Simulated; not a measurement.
An input:

```yaml
crystal:
  lattice:
    - [0.0, 1.9008071576, 1.9008071576]
    - [1.9008071576, 0.0, 1.9008071576]
    - [1.9008071576, 1.9008071576, 0.0]
  atoms:
    - { symbol: Rh, position: [0.0, 0.0, 0.0] }
hamiltonian:
  xc: r2scan
  pseudopotentials:
    kind: paw
    paw:
      Rh: "pseudopotentials/Rh.paw"
basis:
  ecutwfc: 500
  fft_grid_basis: typed
kpoints:
  mp_grid: { grid: [23, 23, 23], shift: [0, 0, 0] }
magnetization:
  spin_polarized: false
scf:
  occupations: { method: fermi_dirac, width: 0.1 }
```

and its output:

```
Engine: dft, x86_64-unknown-linux-gnu
Pseudopotentials: kind: paw
Pseudopotential: Rh, paw, valence charge 17, recommended cutoff 500 eV (meta_gga) 
Functional definition: r2SCAN
  parameter k0 = 0.174
  parameter k1 = 0.065
  parameter a1 = 4.9479
  exchange = r2scan_x(k0 = k0, k1 = k1, a1 = a1)
  correlation = r2scan_c
Crystal: 1 atoms, lattice volume = 13.735 Å³
Basis set: ecut = 500 eV, 339 PW (Γ), exchange–correlation on 80×80×80 points (64 copies of the dense FFT grid, shifted against one another)
Bands: 13, of which v1, the nominal top of the filled ones, is band 9 counted from 1 (8 counted from 0)
Symmetry: 48 space group operations
Space group: Fm-3m (ITA 225), of the structure as read, at distance tolerance 2.4e-5 Å
k-points: 364 of 12167
Non-local potential: Rh, projectors of the file, l = 0: 3, l = 1: 2, l = 2: 2, l = 3: 1
PAW form: soft (Blöchl's): semilocal exchange-correlation on the pseudo side does not see the compensation charge
PAW frozen core: Rh, regenerated for the run's functional (the file was generated under x = pbe(κ = 0.804, μ = 0.2195149727645171), c = pbe(β = 0.06672455060314922))
PAW one-centre angular grid: Rh, 590 points (default); XC on 160 Gauss nodes
Initial density: superposition of atomic densities (neutral atoms: chi_scale 0, normalization atom), corrected by the library's trained network
Initial wavefunctions: pseudopotential atomic-orbital guess
Functional: x = r2scan, c = r2scan; τ floored in thin density (d = 2e-4 eV/Å³)
SCF iter   1: F=—  HF=-6415.282509 eV  |F-HF|=—  |Δ(HF+E_count)|=         —  Δρ=1.02e-2  dr2=4.09e-3  dr2_τ=9.74e-3  ethr=1.77e-3  ⟨swp⟩=5.3  Hψ=26805  notcnv=0
SCF iter   2: F=—  HF=-6415.293552 eV  |F-HF|=—  |Δ(HF+E_count)|=   1.10e-2  Δρ=5.49e-3  dr2=1.23e-3  dr2_τ=2.09e-4  ethr=2.41e-5  ⟨swp⟩=2.0  Hψ=10893  notcnv=0
SCF iter   3: F=—  HF=-6415.293881 eV  |F-HF|=—  |Δ(HF+E_count)|=   3.29e-4  Δρ=5.11e-4  dr2=1.79e-5  dr2_τ=9.07e-6  ethr=7.26e-6  ⟨swp⟩=2.3  Hψ=7735  notcnv=0
SCF iter   4: F=—  HF=-6415.293900 eV  |F-HF|=—  |Δ(HF+E_count)|=   1.94e-5  Δρ=1.29e-4  dr2=1.01e-6  dr2_τ=2.53e-7  ethr=1.05e-7  ⟨swp⟩=2.0  Hψ=6677  notcnv=0
SCF iter   5: F=—  HF=-6415.293902 eV  |F-HF|=—  |Δ(HF+E_count)|=   1.42e-6  Δρ=6.22e-5  dr2=4.44e-7  dr2_τ=4.20e-8  ethr=5.93e-9  ⟨swp⟩=2.1  Hψ=7845  notcnv=0
SCF iter   6: F=-6415.293902 eV  HF=-6415.293902 eV  |F-HF|=2.47e-8  |Δ(HF+E_count)|=   3.77e-7  Δρ=1.29e-5  dr2=1.29e-8  dr2_τ=1.25e-9  ethr=5.88e-10  ⟨swp⟩=1.0  Hψ=12602  notcnv=0
SCF 1 converged in 6 iterations: F = -6415.293902 eV  dr2 = 1.29e-8
SCF converged after 6 iterations
Free energy (F): -6415.293902 eV
Harris-Foulkes:  -6415.293902 eV  (|F-HF|=2.47e-8)
Internal energy: -6415.251867 eV  (E = F + TS)
E sigma→0 (E₀):  -6415.272885 eV
Entropy (-TS):   -0.042035 eV (-42.035 meV/atom)
Fermi energy:    22.227848 eV
--- Per-component energies (eV) ---
  E_band       = -101.968777
  E_kinetic    = 573.222162
  E_local      = -1563.047018  (includes V_loc(G=0)·N_el)
  E_nonlocal   = 355.383384
  E_hartree    = 550.052974
  E_xc         = -216.826209
  E_vxc        = -314.150259  (∫ρ·V_xc dr)
  E_paw        = -3604.221816  (= ΣΔE_a)
  E_vpaw       = -274.738042  (= ΣTr[D̂ρ^β])
  E_aug_tail   = 0.000692  (compensation charges beyond the density's cutoff)
  E_vtau       = 21.251289  (kinetic-family band-sum trace: ∫τ·v_τ [+ j·A + Jᵃ·Aᵃ] dr)
  E_ewald      = -2509.446077
  E_core_change = -0.369959  (= ΣΔE_core)
  E_smearing   = -0.042035  (= −TS)
  E_closure    = -0.000000  (closes the sum)
  Σ components = -6415.293902   (vs F -6415.293902, Δ=0.00e0)
```

Time and hardware: the run behind this took 10 s of wall time on one thread (processor not recorded). The program was a development build.
